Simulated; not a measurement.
YSi: the change of energy above given cell and pressure with volume ratio

All results are calculated. Plane-wave density functional theory, PAW datasets, Gaussian smearing 0.05 eV: equation of state, the given cell scaled in volume with shape and atoms relaxed at each volume.

The cell before it is scaled or strained (space group Cmcm, No. 63):
```
YSi
1.0
      2.1168    -5.2344     0.0000
      2.1168     5.2344     0.0000
      0.0000     0.0000     3.8001
Y Si
2 2
Direct
  0.85930 0.14070 0.25000
  0.14070 0.85930 0.75000
  0.57600 0.42400 0.25000
  0.42400 0.57600 0.75000
```

Settings of every row: paw set soft_2; functional PBEsol; spin treatment none; moment partition spheres; spin axis none; wave cutoff 420 eV; k mesh 8x8x8; symmetry use detected.

Atom hubbard u: 0 on all atoms.

Limits: the cell comes from a prototype or a list of computed structures and needn't be the stable phase.

```csv
row,volume ratio,V (Å³/atom),energy above given cell (meV per atom),pressure (GPa)
1,0.96,20.21,10.9,4.282
2,0.98,20.631,2.65,2.04
3,1,21.052,0,0.012
4,1.02,21.473,?,?
5,1.04,21.894,9.36,-3.455
```

Question: what energy above given cell and pressure should row 4 give?

Worked fit of energy above given cell. Take u = (V_r/V)^(2/3) − 1 with V_r = 20.841 Å³ an atom, which is twice the finite (Eulerian) strain; such expansions in the strain, on which the Birch-Murnaghan equation of state is built, carry the rest volume and the bulk modulus. The shown rows have u = 0.02071, 0.00677, -0.00669, -0.03233. Least squares give energy above given cell = 0.666 + 196.17 × u + 14386 × u² meV per atom; a straight line predicts inner rows, each left out in turn, worse (root mean square 6.3 against 0.0067 meV per atom). All shown rows lie on it to the printed digit. Its lowest point lies at u = -0.0068, or V = 21.06 Å³ an atom, and the curvature there gives the bulk modulus with shape and atoms relaxed, B = (4/9)(1 + u)² E″(u)/V = 96 GPa. The withheld row has u = -0.01972, so the fit gives 0.666 + 196.17 × (-0.01972) + 14386 × (-0.01972)² = 2.39 meV per atom.

The calculation gave 2.4 meV per atom. The fit lies 0.01 meV per atom (0.092 % of the column's range) below it, one unit of the last digit.

Worked fit of pressure. Take u = (V_r/V)^(2/3) − 1 with V_r = 20.841 Å³ an atom, which is twice the finite (Eulerian) strain; such expansions in the strain, on which the Birch-Murnaghan equation of state is built, carry the rest volume and the bulk modulus. The shown rows have u = 0.02071, 0.00677, -0.00669, -0.03233. Least squares give pressure = 1.0022 + 150.385 × u + 386.95 × u² GPa; a straight line predicts inner rows, each left out in turn, worse (root mean square 0.17 against 0.0039 GPa). The rows lie off it by -0.001, 0.002, -0.001, 0.000. The pressure vanishes at u = -0.0068, or V = 21.05 Å³ an atom, and there the bulk modulus with shape and atoms relaxed is B = −V dP/dV = (2/3)(1 + u) dP/du = 96.1 GPa. The withheld row has u = -0.01972, so the fit gives 1.0022 + 150.385 × (-0.01972) + 386.95 × (-0.01972)² = -1.813 GPa.

The calculation gave -1.809 GPa. The fit lies 0.004 GPa (0.052 % of the column's range) below it; its largest miss of a shown row is 0.002 GPa.

Wall-clock times with 4 atoms in the input, where recorded: PBEsol fixed-volume relaxation (4 runs), 19 to 25 s each; PBEsol single point, 23 s. They ran on 4 threads (processor not recorded). Launch command: `dft run input.yaml --threads 4 --pin off --max-ram 4096MiB --backend cpu --events-out ev --progress --plain --runs-dir out`. Each time covers all that its run computed. The program was a development build.
